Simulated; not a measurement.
# LiRhO₂ (R-3m): G0W0 and the treatment of frequencies and band sums

```
CELL_PARAMETERS angstrom
1.45715 0.84129 4.56767
-1.45715 0.84129 4.56767
0.00000 -1.68257 4.56767
ATOMIC_POSITIONS crystal
Rh 0.00000 0.00000 0.00000
Li 0.50000 0.50000 0.50000
O 0.25000 0.25000 0.25000
O 0.75000 0.75000 0.75000
```

Held fixed:

- orbitals: PBE
- datasets: hard PAW set made for 700 eV
- k mesh: 4×4×4
- response cutoff: 200 eV
- wave cutoff: 700 eV
- spin-orbit coupling: off

The gap is read from k = (0, 0, -0.5) to k = (0.25, 0.25, -0.5), linearised, between the Kohn-Sham band edges among the points solved. Runs with cut sums weigh the q → 0 term analytically. The completed-sum build treats it its own way, which on a coarse mesh shifts the gap as well.

```tsv
treatment	KS gap (eV)	G0W0 gap (eV)
contour deformation, sums cut at 216 empty bands	1.47	2.78
plasmon pole fitted at 30.05i eV, sums cut at 216 empty bands	1.47	2.86
contour deformation, 89 empty bands and completed sums (trial build, its own q → 0 term)	1.47	2.89
```

Farthest from contour deformation, sums cut at 216 empty bands in the G0W0 gap: contour deformation, 89 empty bands and completed sums (trial build, its own q → 0 term) (+0.11 eV). The nearest differs by 0.077 eV.

The cell is a model at fixed atoms and needn't be the relaxed known crystal. Points k are given in fractions of the reciprocal vectors. The mesh is coarse, so these are values at the stated settings, not converged ones. Band sums or response are cut, so the gap isn't at its basis limit. The gap is read on the mesh, and the crystal's band edges can lie off it.
